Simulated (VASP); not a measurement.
# Th2N3: X-ray absorption with a core hole, part 2 of 3

Wanted: the near-edge structure of Th2N3. The cell has space group P-3m1. The start is a cell from a database of measured crystal structures.

VASP 6.6.1, plane waves and PAW; the level of theory is named at each step.

So far: The starting structure; Supercell without a hole.

## Step 3: K edge, Wyckoff site N d, full hole, excited electron kept

This step: supercell core-hole method, LDA, full hole, excited electron kept; plane waves and PAW (N, Th, N) (VASP 6.6.1).

One core electron of the first atom, a species of its own in POSCAR, is moved to the lowest empty state, so the cell stays neutral. NBANDS covers the range above the edge.

Contents of INCAR:

```
SYSTEM = Th2N3
PREC = Accurate
ENCUT = 400
EDIFF = 1E-06
NELM = 100
ISMEAR = 0
SIGMA = 0.05
LREAL = .FALSE.
ALGO = Normal
GGA = CA
NBANDS = 264
LASPH = .TRUE.
LWAVE = .FALSE.
LCHARG = .FALSE.
KPAR = 2
ICORELEVEL = 2
CLNT = 1
CLN = 1
CLL = 0
CLZ = 1
CH_LSPEC = .TRUE.
CH_NEDOS = 1500
CH_SIGMA = 0.5
```

Contents of POSCAR:

```
Th2N3
1.0
    7.7710000000      0.0000000000      0.0000000000
   -3.8855000000      6.7298834128      0.0000000000
    0.0000000000      0.0000000000      6.1846000000
N Th N
1 8 11
Direct
    0.3333333334      0.1666666666      0.3502700000
    0.3333333334      0.1666666666      0.7583200000
    0.3333333333      0.6666666666      0.7583200000
    0.8333333334      0.1666666666      0.7583200000
    0.8333333334      0.6666666666      0.7583200000
    0.1666666666      0.3333333334      0.2416800000
    0.1666666666      0.8333333334      0.2416800000
    0.6666666667      0.3333333334      0.2416800000
    0.6666666666      0.8333333334      0.2416800000
    0.3333333333      0.6666666666      0.3502700000
    0.8333333334      0.1666666666      0.3502700000
    0.8333333334      0.6666666666      0.3502700000
    0.1666666666      0.3333333334      0.6497300000
    0.1666666666      0.8333333334      0.6497300000
    0.6666666667      0.3333333334      0.6497300000
    0.6666666666      0.8333333334      0.6497300000
    0.0000000000      0.0000000000      0.0000000000
    0.0000000000      0.5000000000      0.0000000000
    0.5000000000      0.0000000000      0.0000000000
    0.5000000000      0.5000000000      0.0000000000
```

Contents of KPOINTS:

```
Automatic mesh
0
Gamma
3 3 3
0 0 0
```

Potentials, in the order of the species: N, Th and N (PBE family, release 64).

Command:

```bash
$ mpirun -np 8 vasp_std
```

What it wrote:

```text
[banner, memory and clock lines left out]
running    8 mpi-ranks, on    1 nodes
 distrk:  each k-point on    4 cores,    2 groups
 distr:  one band on    1 cores,    4 groups

 POSCAR found type information on POSCAR N ThN
 POSCAR found :  3 types and      20 ions
|                                                                             |
|           W    W    AA    RRRRR   N    N  II  N    N   GGGG   !!!           |
|           W    W   A  A   R    R  NN   N  II  NN   N  G    G  !!!           |
|           W    W  A    A  R    R  N N  N  II  N N  N  G       !!!           |
|           W WW W  AAAAAA  RRRRR   N  N N  II  N  N N  G  GGG   !            |
|           WW  WW  A    A  R   R   N   NN  II  N   NN  G    G                |
|           W    W  A    A  R    R  N    N  II  N    N   GGGG   !!!           |
|                                                                             |
|     For optimal performance we recommend to set                             |
|       NCORE = 2 up to number-of-cores-per-socket                            |
|     NCORE specifies how many cores store one orbital (NPAR=cpu/NCORE).      |
|     This setting can greatly improve the performance of VASP for DFT.       |
|     The default, NCORE=1 might be grossly inefficient on modern             |
|     multi-core architectures or massively parallel machines. Do your        |
|     Unfortunately you need to use the default for GW and RPA                |
|     calculations (for HF NCORE is supported but not extensively tested      |
|     yet).                                                                   |
|                                                                             |

 [... a notice as in an earlier step ...]

 [... a notice as in an earlier step ...]

 LDA part: xc-table for (Slater(with rela. corr.)+CA(PZ))
 , standard interpolation
 POSCAR, INCAR and KPOINTS ok, starting setup
 FFT: planning ... GRIDC
 FFT: planning ... GRID_SOFT
 FFT: planning ... GRID
 WAVECAR not read
 entering main loop
       N       E                     dE             d eps       ncg     rms          rms(c)
DAV:   1     0.108956185704E+04    0.10896E+04   -0.44152E+04  3696   0.471E+02
DAV:   2    -0.193291506704E+03   -0.12829E+04   -0.11120E+04  3720   0.165E+02
DAV:   3    -0.345082359625E+03   -0.15179E+03   -0.14317E+03  4320   0.611E+01
DAV:   4    -0.356700962276E+03   -0.11619E+02   -0.11357E+02  5136   0.120E+01
DAV:   5    -0.356915522808E+03   -0.21456E+00   -0.21421E+00  4824   0.212E+00    0.106E+02
DAV:   6    -0.303859958852E+03    0.53056E+02   -0.30604E+01  5304   0.207E+01    0.830E+01
DAV:   7    -0.303787933491E+03    0.72025E-01   -0.24996E+01  4016   0.788E+00    0.693E+01
DAV:   8    -0.305662554634E+03   -0.18746E+01   -0.10465E+01  4416   0.545E+00    0.116E+01
DAV:   9    -0.303532610341E+03    0.21299E+01   -0.73030E+00  4344   0.430E+00    0.694E+00
DAV:  10    -0.303008297498E+03    0.52431E+00   -0.74277E-01  4088   0.178E+00    0.271E+00
DAV:  11    -0.302997775158E+03    0.10522E-01   -0.17947E-01  4360   0.584E-01    0.159E+00
DAV:  12    -0.302990479273E+03    0.72959E-02   -0.39280E-02  4592   0.316E-01    0.926E-01
DAV:  13    -0.302985985450E+03    0.44938E-02   -0.17058E-02  4424   0.193E-01    0.227E-01
DAV:  14    -0.302985835542E+03    0.14991E-03   -0.27446E-03  4432   0.759E-02    0.180E-01
DAV:  15    -0.302985677586E+03    0.15796E-03   -0.58324E-04  4400   0.362E-02    0.817E-02
DAV:  16    -0.302985674013E+03    0.35729E-05   -0.86846E-05  4528   0.144E-02    0.656E-02
DAV:  17    -0.302985672950E+03    0.10629E-05   -0.16621E-05  4552   0.696E-03    0.146E-02
DAV:  18    -0.302985672750E+03    0.19961E-06   -0.22528E-06  3960   0.227E-03
   1 F= -.30298567E+03 E0= -.30297397E+03  d E =-.234141E-01
 Starting Core_Hole_Spec
 Ending Core_Hole_Spec
```

The job ended after 2.4 min (8 MPI ranks of AMD EPYC 7R13 (Zen 3), shared host; peak memory 1.8 GiB; 18 min of CPU time).

OUTCAR, selected parts (step 3):

```text
 Found      7 irreducible k-points:

   k-points           NKPTS =      7   k-points in BZ     NKDIM =      7   number of bands    NBANDS=    264

   NELECT =     157.0000    total number of electrons

 the core state eigenenergies are
   1-  1s   -425.0972
   2-  1s-109980.0819  2s -20377.8738  2p -17039.4713  3s  -5096.4108  3p  -4164.9924
       3d  -3332.7206  4s  -1270.3912  4p   -966.0261  4d   -651.3669  4f   -314.4708
       5s   -267.9602  5p   -175.2840  5d    -75.7305
   3-  1s-109979.9323  2s -20377.7235  2p -17039.3210  3s  -5096.2616  3p  -4164.8432
       3d  -3332.5712  4s  -1270.2415  4p   -965.8762  4d   -651.2170  4f   -314.3210
       5s   -267.8095  5p   -175.1330  5d    -75.5786
   4-  1s-109979.9323  2s -20377.7235  2p -17039.3210  3s  -5096.2616  3p  -4164.8432
       3d  -3332.5712  4s  -1270.2415  4p   -965.8762  4d   -651.2170  4f   -314.3210
       5s   -267.8095  5p   -175.1330  5d    -75.5786
   5-  1s-109979.9323  2s -20377.7235  2p -17039.3210  3s  -5096.2616  3p  -4164.8432
       3d  -3332.5712  4s  -1270.2415  4p   -965.8762  4d   -651.2170  4f   -314.3210
       5s   -267.8095  5p   -175.1330  5d    -75.5786
   6-  1s-109980.2321  2s -20378.0272  2p -17039.6245  3s  -5096.5637  3p  -4165.1451
       3d  -3332.8737  4s  -1270.5386  4p   -966.1727  4d   -651.5132  4f   -314.6174
       5s   -268.0987  5p   -175.4199  5d    -75.8615
   7-  1s-109980.2321  2s -20378.0272  2p -17039.6245  3s  -5096.5637  3p  -4165.1451
       3d  -3332.8737  4s  -1270.5386  4p   -966.1727  4d   -651.5132  4f   -314.6174
       5s   -268.0987  5p   -175.4199  5d    -75.8615
   8-  1s-109980.2321  2s -20378.0272  2p -17039.6245  3s  -5096.5637  3p  -4165.1451
       3d  -3332.8737  4s  -1270.5386  4p   -966.1727  4d   -651.5132  4f   -314.6174
       5s   -268.0987  5p   -175.4199  5d    -75.8615
   9-  1s-109979.9219  2s -20377.7147  2p -17039.3121  3s  -5096.2546  3p  -4164.8362
       3d  -3332.5641  4s  -1270.2358  4p   -965.8707  4d   -651.2115  4f   -314.3156
       5s   -267.8063  5p   -175.1301  5d    -75.5763
  10-  1s   -368.9551
  11-  1s   -368.9551
  12-  1s   -368.9551
  13-  1s   -368.8876
  14-  1s   -368.8876
  15-  1s   -368.8876
  16-  1s   -368.9283
  17-  1s   -369.1739
  18-  1s   -369.1964
  19-  1s   -369.1739
  20-  1s   -369.1739

 E-fermi :   5.7880

 k-point     1 :       0.0000    0.0000    0.0000
  band No.  band energies     occupation
    ...
     76       5.4490      2.00000
     77       5.5892      2.00000
     78       5.5892      2.00000
     79       5.6500      1.99990
     80       5.6866      1.99584
     81       8.0389      0.00000
     82       8.0744      0.00000
     83       8.0744      0.00000
     84       8.5500      0.00000
     85       8.7790      0.00000
    ...

 k-point     2 :       0.3333    0.0000    0.0000
  band No.  band energies     occupation
    ...
     76       5.4541      2.00000
     77       5.4747      2.00000
     78       5.5421      2.00000
     79       5.6631      1.99959
     80       5.7411      1.81458
     81       8.2622      0.00000
     82       8.3323      0.00000
     83       8.3741      0.00000
     84       8.6065      0.00000
     85       8.9446      0.00000
    ...

  Total      -16.3682878    -16.3682878    -22.8521571      0.0000000      0.0000000      0.0000000
  in kB      -81.0807525    -81.0807525   -113.1987726      0.0000000      0.0000000      0.0000000
  external PRESSURE =     -91.7867592 kB  Pullay stress =       0.0000000 kB

 POSITION                                       TOTAL-FORCE (eV/Angst)
 -----------------------------------------------------------------------------------
      1.94275      1.12165      2.16628         0.000000      0.000000      0.316210
      1.94275      1.12165      4.68991         0.000000     -0.000000     -0.613195
     -0.00000      4.48659      4.68991        -0.042671     -0.024636     -0.853914
      5.82825      1.12165      4.68991         0.000000      0.049272     -0.853914
      3.88550      4.48659      4.68991         0.042671     -0.024636     -0.853914
     -0.00000      2.24329      1.49469        -0.522420      0.301620      0.612452
     -1.94275      5.60824      1.49469        -0.000000     -0.603239      0.612452
      3.88550      2.24329      1.49469         0.522420      0.301620      0.612452
      1.94275      5.60824      1.49469         0.000000      0.000000      0.839513
     -0.00000      4.48659      2.16628        -0.136530     -0.078826      0.208437
      5.82825      1.12165      2.16628         0.000000      0.157651      0.208437
      3.88550      4.48659      2.16628         0.136530     -0.078826      0.208437
     -0.00000      2.24329      4.01832         0.224343     -0.129525     -0.405932
     -1.94275      5.60824      4.01832        -0.000000      0.259050     -0.405932
      3.88550      2.24329      4.01832        -0.224343     -0.129525     -0.405932
      1.94275      5.60824      4.01832         0.000000     -0.000000     -0.219099
      0.00000      0.00000      0.00000         0.304747      0.175946      0.226450
     -1.94275      3.36494      0.00000         0.000000      0.000000      0.314090
      3.88550      0.00000      0.00000        -0.304747      0.175946      0.226450
      1.94275      3.36494      0.00000         0.000000     -0.351891      0.226450
 -----------------------------------------------------------------------------------
    total drift:                                0.000009     -0.000005     -0.000390

  FREE ENERGIE OF THE ION-ELECTRON SYSTEM (eV)
  ---------------------------------------------------
  free  energy   TOTEN  =      -302.9856727503 eV

  energy  without entropy=     -302.9622586106  energy(sigma->0) =     -302.97396568

[... 8 parts as in an earlier step ...]

[... 4 further parts left out ...]
```

This run has no spin polarisation.

This step gave:

- free energy (TOTEN): -302.9857 eV
- energy at zero smearing: -302.9740 eV
- Fermi energy: 5.788 eV
- pressure: -9.179 GPa

The imaginary dielectric function times 10^5 has structure finer than the step of the table below, so its rows give means over 1 eV, whole bins alone (the curve runs from 387 to 432 eV). Peaks (eV: height): xx 395.8: 21.0, 400.2: 42.1, 414.0: 11.1; zz 393.5: 18.4, 395.8: 27.1, 399.0: 22.3, 405.9: 15.0, 416.6: 10.3.

Smoothed further by a Gaussian, to a width of roughly 1 to 1.2 eV in all; heights scale with one over the cell volume; the energy axis is the program's own, and the fall at its high end is where NBANDS ends. The imaginary dielectric function times 10^5 by photon energy; means over each step:

```csv
photon energy (eV),xx,zz
388,7.3e-5,5.3e-5
389,0.0520,0.0308
390,1.43,0.667
391,2.20,0.796
392,0.945,1.17
393,6.99,12.0
394,9.70,16.0
395,14.1,19.9
396,20.0,26.3
397,15.7,20.7
398,12.1,17.5
399,15.1,21.5
400,37.8,20.4
401,24.7,14.5
402,14.5,8.53
403,10.7,8.62
404,10.4,8.35
405,6.59,9.16
406,9.54,14.0
407,8.33,8.36
408,7.46,7.58
409,7.65,9.01
410,7.91,5.89
411,8.99,4.99
412,8.07,5.23
413,8.24,3.88
414,10.7,7.48
415,7.88,9.46
416,5.18,8.50
417,5.40,9.43
418,3.00,4.98
419,0.562,0.885
420,0.0197,0.0329
421,5.2e-5,1.1e-4
```

The smoothed xx curve reaches a tenth of its top at about 393 eV.

(Part 2 of 3 ends here.)

[Lines on the potential files, build, host, timing and source positions are cut from VASP's logs without a mark.]

[Logs are printed without paths, hosts, clocks, repeated set-up lines and the standing remarks that a program may print on its own settings, such as how far it seeks lower states.]

[Hosts, paths, dates, database ids (printed as entryN), source tags and the programs' standing remarks are cut or masked in the printed files.]
